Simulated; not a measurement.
# Two states of Mn₃Pt₄Cl₄

```
Cl Pt Mn
1.0
     4.76694    0.00517   -5.96364
    -2.31158    3.99627    0.05232
     4.53776    0.02853    5.78576
Cl Pt Mn
4 4 3
Direct
  0.28994 0.68354 0.04093
  0.77469 0.66489 0.53397
  0.21180 0.33027 0.44906
  0.70515 0.31873 0.98377
  0.02234 0.66217 0.30474
  0.53058 0.63625 0.79449
  0.46746 0.34621 0.26106
  0.94261 0.26272 0.67762
  0.01679 0.02443 0.01154
  0.54739 0.04839 0.49502
  0.21594 0.97845 0.73044
```

Level: r2SCAN; 500 eV; 3×5×3 (shifted by 0.5, 0.5, 0 steps) mesh; fermi-dirac occupations (width 0.0472 eV); the program, fixed geometry. The cell carries a charge of -2 e on a uniform background.

State A: Mn9 up, Mn10 up, Mn11 up (collinear spin). State B: Mn9 up, Mn10 down, Mn11 up (collinear spin).

Problem. Which state is lower, and how do they differ?

Solution. State A is lower by 1.4 meV an atom at zero smearing. So small a gap isn't resolved on this mesh where a state is a metal.

```json
{"state": "A", "free energy (meV/atom)": "0.0", "largest moment in a small sphere (μB)": "4.41", "net moment (μB/cell)": "14.10", "gap on mesh (eV)": "metal", "pressure (GPa)": "n/a", "largest force (eV/Å)": "1.36"}
{"state": "B", "free energy (meV/atom)": "1.6", "largest moment in a small sphere (μB)": "4.43", "net moment (μB/cell)": "4.54", "gap on mesh (eV)": "metal", "pressure (GPa)": "n/a", "largest force (eV/Å)": "1.23"}
```

Origin: a cell with a point defect, so it need not be a known compound. Caveats: semilocal functionals often miss the gap of such magnets; the k mesh is coarse if the cell is a metal; charged cell with a uniform background.

Of two timed runs behind this (inputs of 11 atoms), the shorter needed 3 min of wall time and the longer 3.1 min, on 2 threads (processor not recorded). The program was a development build.
